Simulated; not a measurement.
**A strain series on ZrO2 (fluorite): xy shear, engineering strain (angle)**

Fluorite ZrO2, relaxed with r2SCAN, then strained (xy shear, engineering strain (angle); angles, axes as in the cell below) with the atoms relaxed again within the symmetry that is left. It is cubic, Fm-3m (No. 225); conventional cell a = 5.089 Å, 10.99 Å³ an atom. Zr is surrounded by 8 O at 2.20 Å; O is surrounded by 4 Zr at 2.20 Å. (Simulation; spin polarisation is off.)

```yaml
crystal:
  lattice:
    - [0.00000, 2.54471, 2.54471]
    - [2.54471, 0.00000, 2.54471]
    - [2.54471, 2.54471, 0.00000]
  atoms:
    - { symbol: Zr, position: [0.00000, 0.00000, 0.00000] }
    - { symbol: O, position: [0.25000, 0.25000, 0.25000] }
    - { symbol: O, position: [0.75000, 0.75000, 0.75000] }
```

Gaps are the least over each mesh (PBE 8×8×8, r2SCAN 8×8×8, HSE06 6×6×6 when unstrained) and the special points, which keep their unstrained names; stress is the change from the unstrained cell, compression positive.

```csv
strain (%),"gap, PBE (eV)","gap, r2SCAN (eV)","gap, HSE06 (eV)","edges, HSE06","xy stress, r2SCAN (GPa)","energy rise, r2SCAN (meV/atom)"
-5.38,3.356,3.881,4.971,X → Γ,+3.86,7.1
-2.5,3.360,3.885,4.978,X → Γ,+1.76,1.5
0.0,3.361,3.887,4.980,X → Γ,0.00,0.0
```

Q: Estimate the row for a strain of +2.0 %.

A:
```csv
strain (%),"gap, PBE (eV)","gap, r2SCAN (eV)","gap, HSE06 (eV)","edges, HSE06","xy stress, r2SCAN (GPa)","energy rise, r2SCAN (meV/atom)"
+2.0,3.360,3.886,4.979,X → Γ,-1.41,1.0
```

The meshes of the hybrids are coarse, so their gaps aren't converged to the digits shown.

Run times: 12 timed runs behind this (inputs of 3 atoms) needed 0.56 s to 2.8 min of wall time each (median 4.1 s), on 2 to 4 threads of various AMD EPYC and Intel Xeon processors (where recorded), plus one NVIDIA H100 GPU for one of the runs. Some hosts were shared, and the program was a development build.
